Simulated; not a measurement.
## Energy ranking of Mg5ZnTe6 structures

All numbers below come from an electronic-structure code, DFT PBE, scalar-relativistic, plane waves, PAW. Settings: cutoff 420 eV, Γ-centred meshes spaced at most about 0.3 Å⁻¹, and about 0.25 Å⁻¹ or finer for metals (2π included), Gaussian smearing. No spin polarisation.

Energies over the elements count from the elements' standard structures at the same level, with no fitted energy shifts.

All energies are static (0 K, no zero-point motion). Larger cells and other orderings weren't all tried, so the list isn't exhaustive. For metals, differences of a few meV/atom aren't resolved. These runs have no spin–orbit coupling, which can matter for Te. Kohn–Sham gaps at this level usually fall short of measured ones. The missing spin–orbit coupling can work the other way here. The reference form of Te is held partly by dispersion forces, which this level lacks.

Invented guesses were relaxed alike, and ends that match in structure were merged. ΔE counts from the first row. Coordination counts Te atoms around Mg and Zn (those within 1.25 times the shortest such distance or 1.15 times the sum of covalent radii, 1.27 where that leaves under three). The ends were matched against large subsets of the Crystallography Open Database and the Materials Project, so a missing match doesn't prove that a structure is unreported.

| # | reached from | type and space group | atoms | Å³/atom | coordination | ΔE (meV/atom) | gap on mesh (eV) | in databases |
| --- | --- | --- | --- | --- | --- | --- | --- | --- |
| 1 | a relaxed cell, shaken at random and relaxed again | C2 (No. 5) | 12 | 26.8 | Mg 6, Zn 4 | 0 | 0.92 | no match |
| 2 | Mg and Zn ordered on nickel arsenide sites | P-3m1 (No. 164) | 12 | 26.3 | Mg 6, Zn 6 | 18 | 0.36 | no match |
| 3 | Mg and Zn ordered on nickel arsenide sites | P-31m (No. 162) | 12 | 26.3 | Mg 6, Zn 6 | 21 | 0.00 | no match |
| 4 | Mg and Zn ordered on rock salt sites | P-3m1 (No. 164) | 12 | 26.3 | Mg 6, Zn 6 | 36 | 0.00 | no match |

The lowest: Space group C2 (No. 5), monoclinic, a = 7.241 Å, b = 4.333 Å, c = 20.586 Å, β = 94.4°. Mg on a site of symmetry 1 is surrounded by 6 Te at 2.84–3.08 Å, 1 Mg at 3.43 Å and 1 Zn at 3.68 Å; Mg on a site of symmetry 2 has 6 Te at 2.97–3.01 Å and 2 Mg at 3.43 Å; around Mg on a second site of symmetry 1 lie 6 Te at 2.96–3.03 Å and 2 Mg at 3.43 Å; around Zn lie 4 Te at 2.71–2.72 Å and 2 Mg at 3.68 Å; Te on its first site is surrounded by 6 Mg at 2.96–3.05 Å; 2 more sites not described. Its energy over the elements is −0.731 eV/atom. A negative formation energy is needed for stability but isn't enough: competing phases decide. An observed structure of this formula, if there is one, may be missing.

```xyz
12
Lattice="3.6203 -2.1667 0.0000 3.6203 2.1667 0.0000 -1.5936 0.0000 20.5241" Properties=species:S:1:pos:R:3 pbc="T T T"
Mg   -0.0318   -0.0837    6.8621
Mg    5.6788   -0.0837   13.6620
Mg    3.6203    2.0111    0.0000
Mg   -0.0053   -0.1510    3.4301
Mg    5.6523   -0.1510   17.0940
Zn    2.8235   -1.0535   10.2621
Te    2.4053   -0.1354    5.1436
Te    1.0139    0.0483   11.9731
Te    0.8258   -0.1574   18.8092
Te    4.6332    0.0483    8.5510
Te    3.2418   -0.1354   15.3805
Te    4.8212   -0.1574    1.7149
```

The second: Space group P-3m1 (No. 164), trigonal, a = 4.217 Å, c = 20.487 Å. Mg on a site of symmetry 3m has 6 Te at 2.99 Å, 1 Zn at 3.34 Å and 1 Mg at 3.45 Å; Mg on a site of symmetry -3m is surrounded by 6 Te at 2.98 Å and 2 Mg at 3.45 Å; Zn has 6 Te at 2.92 Å and 2 Mg at 3.34 Å; Te on its first site is surrounded by 6 Mg at 2.98–2.99 Å; 3 more sites not described. Counting Te atoms around Mg and Zn, the first has Mg 6, Zn 4 and the second has Mg 6, Zn 6. Shaken at random and relaxed again, row 2 falls into row 1, 18 meV/atom lower, so it is a saddle point or a shallow minimum. Cells without such a test can be saddle points.

```
CELL_PARAMETERS angstrom
4.21703 0.00000 0.00000
-2.10852 3.65206 0.00000
0.00000 0.00000 20.48662
ATOMIC_POSITIONS crystal
Mg 0.00000 0.00000 0.83688
Mg 0.00000 0.00000 0.16312
Mg 0.00000 0.00000 0.50000
Mg 0.00000 0.00000 0.66835
Mg 0.00000 0.00000 0.33165
Zn 0.00000 0.00000 0.00000
Te 0.33333 0.66667 0.75256
Te 0.33333 0.66667 0.07851
Te 0.33333 0.66667 0.41582
Te 0.66667 0.33333 0.92149
Te 0.66667 0.33333 0.24744
Te 0.66667 0.33333 0.58418
```

Some structure types and database cells were kept out of the candidates from the start, so a known form may be missing.
